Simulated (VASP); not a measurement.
A run of VASP 6.6.1 is set up as follows.

File INCAR:

```
  PREC = Accurate
  ENCUT = 520
  EDIFF = 1E-7
  ISMEAR = -1
  SIGMA = 0.02
  LREAL = F
  LASPH = T
  NELM = 100
  ALGO = Normal
  ISIF = 2
  LWAVE = F
  LCHARG = T
  GGA = PE
  LELF = T
  LVHAR = T
  NBANDS = 21
```

The input KPOINTS:

```
regular mesh
0
Gamma
  8 8 8
```

POSCAR

```
Ag2O
1.0
   -0.2119480222      2.7552897803      2.7552897803
    2.7552897803     -0.2119480222      2.7552897803
    2.7552897803      2.7552897803     -0.2119480222
O Ag
1 2
Direct
    0.0000000000      0.0000000000      0.0000000000
    0.2559047925      0.2559047925      0.2559047925
    0.7440952075      0.7440952075      0.7440952075
```

Potentials or basis: VASP PAW PBE potentials, release 64 (O, Ag).

Run with:

```console
$ cat potpaw_PBE.64/O/POTCAR potpaw_PBE.64/Ag/POTCAR > POTCAR
$ mpirun -np 1 vasp_std > vasp.out
```

(1) What does it give for the pressure?

(2) Predict the band gap on the k mesh.

## Answers

(1) 3.1 GPa.

(2) none (metal or under the smearing width).

Run time: the PBE single point behind this (3 atoms in its input) took 30 s on one MPI rank of Intel Xeon 6975P-C (Granite Rapids). The host was shared with other jobs, which can slow a run.
